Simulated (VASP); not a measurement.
Input of a VASP 6.6.1 run:

The input INCAR:

```
SYSTEM = AlInAs2
ALGO = Fast ; EDIFF = 1E-7
ENCUT = 520 ; GGA = PE
ISIF = 2 ; ISMEAR = -1
LASPH = .True. ; LCHARG = .False.
LREAL = .False. ; LWAVE = .False.
NBANDS = 21 ; NELM = 100
PREC = Accurate ; SIGMA = 0.02
```

Contents of KPOINTS:

```
k-points
0
Gamma
  6 6 4
  0 0 0
```

POSCAR

```
AlInAs2
1.0
    4.2042102748      0.0000000000      0.0000000000
    0.0000000000      4.2042102748      0.0000000000
    0.0000000000      0.0000000000      5.9483547289
Al As In
1 2 1
Direct
    0.0000000000      0.0000000000      0.0000000000
    0.0000000000      0.5000000000      0.2280573809
    0.5000000000      0.0000000000      0.7719426191
    0.5000000000      0.5000000000      0.5000000000
```

Potentials or basis: VASP PAW PBE potentials, release 64 (Al, As, In_d).

Command:

```sh
$ cat potpaw_PBE.64/Al/POTCAR potpaw_PBE.64/As/POTCAR potpaw_PBE.64/In_d/POTCAR > POTCAR
$ mpirun -np 1 vasp_std > vasp.out
```

**Question.** What does it give for the band gap on the k mesh?

**Answer.** 0.49 eV, direct.

**Question.** What does it give for the pressure?

**Answer.** 0.1 GPa.

**Question.** What does it give for the largest force?

**Answer.** 0.003 eV/Å.

Forces in eV/Å, atoms in the order of the input:
```
Al   0.000  0.000  0.000
As   0.000  0.000  0.003
As   0.000  0.000 -0.003
In   0.000  0.000  0.000
```

Caveat: spin-orbit coupling is left out, which moves the levels of the heavy elements. Expect the measured gap to be larger: semilocal functionals such as PBE lack the derivative discontinuity.

Time and hardware: the PBE single point behind this (4 atoms in its input) took 37 s of wall time on one MPI rank of Intel Xeon 6975P-C (Granite Rapids). The host was shared with other jobs, which can slow a run.
